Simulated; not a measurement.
Computed with DFT PBE, scalar-relativistic, plane waves, PAW. All cells share a 420 eV cutoff and Γ-centred k meshes spaced about 0.3 Å⁻¹ or finer (0.25 for metals, 2π included). No spin polarisation.

These are static total energies at zero pressure.

Two relaxed structures of NbPS:

A.

```
Nb P S
1.0
     4.36965   -1.64416    0.00000
     4.36965    1.64416    0.00000
    -3.58958    0.00000    6.75043
Nb P S
2 2 2
Cartesian
  0.6535 0.0000 1.3748
  4.4962 0.0000 5.3756
  -0.6615 0.0000 3.5599
  5.8112 0.0000 3.1905
  3.1858 0.0000 0.7678
  1.9639 0.0000 5.9827
```

B.

```
Nb P S
1.0
     4.60327   -1.69050    0.00000
     4.60327    1.69050    0.00000
    -3.37759    0.00000    6.43351
Nb P S
2 2 2
Direct
  0.85004 0.85004 0.79245
  0.14996 0.14996 0.20755
  0.60641 0.60641 0.91224
  0.39359 0.39359 0.08776
  0.15309 0.15309 0.56203
  0.84691 0.84691 0.43797
```

Problem. Which placement of the atoms is lower in energy, and by how much?

Solution. A is lower, by 19 meV/atom. The two share one framework of sites and differ in which element sits where. A has space group C2/m (No. 12), 16.2 Å³/atom and no gap on its mesh; B has space group C2/m (No. 12), 16.7 Å³/atom and no gap. Counting P or S atoms around Nb (for each partner element, those within 1.25 times its shortest distance or 1.15 times the sum of covalent radii, where it is the nearest in units of that sum or under 1.3), A and B both have Nb 8. A holds P–P pairs (shortest 2.30 Å); in B the shortest P–P distance is 2.79 Å. The denser one is the lower, and pressure would at first widen the difference. In A, Nb is surrounded by 5 S at 2.54–2.75 Å, 3 P at 2.55–2.57 Å, 1 Nb at 3.04 Å and 2 Nb at 3.29 Å; P is surrounded by 1 P at 2.30 Å, 3 Nb at 2.55–2.57 Å and 2 P at 2.69 Å; S is surrounded by 5 Nb at 2.54–2.75 Å, 1 S at 2.82 Å and 2 S at 3.01 Å. In B, Nb is surrounded by 3 S at 2.48–2.56 Å, 5 P at 2.61–2.76 Å and 1 Nb at 3.00 Å; around P lie 5 Nb at 2.61–2.76 Å and 3 P at 2.79–2.89 Å; S is surrounded by 3 Nb at 2.48–2.56 Å and 1 S at 2.53 Å. Both come from invented guesses. The lowest form computed isn't among them: it has space group Immm (No. 71), 16.4 Å³/atom and lies 90 meV/atom below the best shown.

The k mesh leaves some 4 meV/atom of noise in the energy of each metallic cell.

Wall times, where recorded: PBE cell relaxation (6 runs, 6 atoms), 22 s to 6 min each on one thread; PBE phonon run, 14 min on 3 threads. They ran on Intel Xeon Platinum 8259CL (Skylake/Cascade Lake). Launch command of the longest: `dft run input.yaml --threads 3 --pin off --max-ram 7680MiB --backend cpu --events-out ev --progress --plain --runs-dir out`. Each time covers all that its run computed. The hosts were shared with other jobs. The program was a development build.
